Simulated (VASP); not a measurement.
Runs of VASP 6.6.1 on TbS. Symmetry: F-43m, No. 216, cubic system. The conventional cell has a = 6.060 Å, b = 6.060 Å, c = 6.060 Å, α = 90.00°, β = 90.00°, γ = 90.00°. Tb (site symmetry -43m) is surrounded by 4 S at 2.62 Å. S (site symmetry -43m) has 4 Tb at 2.62 Å as nearest neighbours. The cell comes from a database or a generator and needn't be the stable form of this composition.

```tsv
spin	U	fixed moment (μB)	gap on the mesh (eV)	pressure (GPa)	moment (μB)
collinear, ferromagnetic start	Tb f U = 2 eV	0	-	6.4	0.00
collinear, ferromagnetic start	Tb f U = 8 eV	-	none	(a)	6.55
collinear, random start	Tb f U = 2 eV	-	none	2.7	6.55
collinear, ferromagnetic start	Tb f U = 2 eV	-	none	(b)	5.70
```

Alike in all rows: task single point; level r2SCAN+U; potentials or basis VASP PAW PBE potentials, release 64 (Tb, S); cell as given; k mesh 5 × 5 × 5; cutoff (eV) 520; smearing gaussian 0.05 eV.

Problem. Fill in the values left out.

Solution. (a) 3.2; (b) 3.7.

Caveats: the magnetic or orbital state may not be the lowest; the PAW data sets were made with another functional, which shifts forces and pressure a little; spin-orbit coupling is left out, which moves the levels of the heavy elements; the moment is held away from its start (some runs); the total moment is fixed, so each spin has its own Fermi level (some runs).

A k mesh can miss the band edges, and the runs leave out spin-orbit coupling on Tb.

A gap of «none» marks a metal or a gap under the smearing width.

Timing: 4 timed runs behind this (r2SCAN+U single point; inputs of 2 atoms) needed 5.8 to 9.8 min of wall time each, on one MPI rank of AMD EPYC 7R43 (Zen 3). Launch command: `mpirun -np 1 vasp_std > vasp.out`. The hosts were shared, so the times are rough.
